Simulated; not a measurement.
Method: DFT PBE, scalar-relativistic, plane waves, PAW. All cells share a 420 eV cutoff and Γ-centred k meshes spaced at most about 0.3 Å⁻¹ (about 0.25 or finer for metals, 2π included). No spin polarisation.

Temperature and zero-point effects are left out.

Two forms of MgReP3 were relaxed alike.

A.

Space group R3m:H (No. 160). a = 5.495 Å, b = 5.495 Å, c = 10.571 Å, α = 90.00°, β = 90.00°, γ = 120.00°
```tsv
atom	site	symmetry	x	y	z
Mg	3a	3m	0.3333	0.6667	0.7828
Re	3a	3m	0.3333	0.6667	0.0996
P	9b	.m	0.2001	0.7999	0.3073
```

B.

Space group R-3m:H (No. 166). a = 5.463 Å, b = 5.463 Å, c = 21.746 Å, α = 90.00°, β = 90.00°, γ = 120.00°
| atom | site | symmetry | x | y | z |
| --- | --- | --- | --- | --- | --- |
| Mg | 6c | 3m | 0.0000 | 0.0000 | 0.8420 |
| Re | 3b | -3m | 0.6667 | 0.3333 | 0.8333 |
| Re | 3a | -3m | 0.0000 | 0.0000 | 0.0000 |
| P | 18h | .m | 0.5359 | 0.4641 | 0.7301 |

Task: Which would you expect to be lower, and how large is the difference?

Result: A is lower, by 143 meV/atom. A has space group R3m (No. 160), 18.4 Å³/atom and no gap on its mesh; B has space group R-3m (No. 166), 18.7 Å³/atom and no gap. Counting P atoms around Mg and Re (those within 1.25 times the shortest such distance or 1.15 times the sum of covalent radii; a plus sign parts nearer from farther groups), A has Mg 3+6, Re 3+3 and B has Mg 3, Re 6. A and B both hold P–P units of three or more atoms. Both come from invented guesses.

These runs have no spin–orbit coupling, which can matter for Re. Cells relaxed within their symmetry can be saddle points.
